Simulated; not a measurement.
## Is this TlMo3 structure a true minimum?

Level of theory: DFT PBE, scalar-relativistic, plane waves, PAW. Cutoff 420 eV; k points 12×12×12 on the computed 4-atom cell (Γ-centred); Gaussian smearing, width 0.10 eV; no spin polarisation.

The cell below (4 atoms, Pm-3m (No. 221)) is relaxed within its symmetry. It is a trial structure, and others of TlMo3 can lie lower.

```yaml
crystal:
  lattice:
    - [4.08752, 0.00000, 0.00000]
    - [0.00000, 4.08752, 0.00000]
    - [0.00000, 0.00000, 4.08752]
  atoms:
    - { symbol: Tl, position: [0.00000, 0.00000, 0.00000] }
    - { symbol: Mo, position: [0.00000, 0.50000, 0.50000] }
    - { symbol: Mo, position: [0.50000, 0.00000, 0.50000] }
    - { symbol: Mo, position: [0.50000, 0.50000, 0.00000] }
```

For the test a repeat of it with 8 atoms was strained at random by about 1.5 %, the atoms were moved at random (σ = 0.05 Å), and all was relaxed without symmetry on a coarse k mesh with 0.1 eV smearing.

For metals, differences of a few meV/atom aren't resolved. Spin–orbit coupling is left out.

(1) What happens?

Results:

(1) It returns to Pm-3m (No. 221), within 1 meV/atom of the start's energy. No instability shows in this cell, though one random start can't exclude a very soft mode.

Cost: 3 runs of about 3.5 core-minutes in all, on Intel Xeon 6975P-C (Granite Rapids) (shared hosts).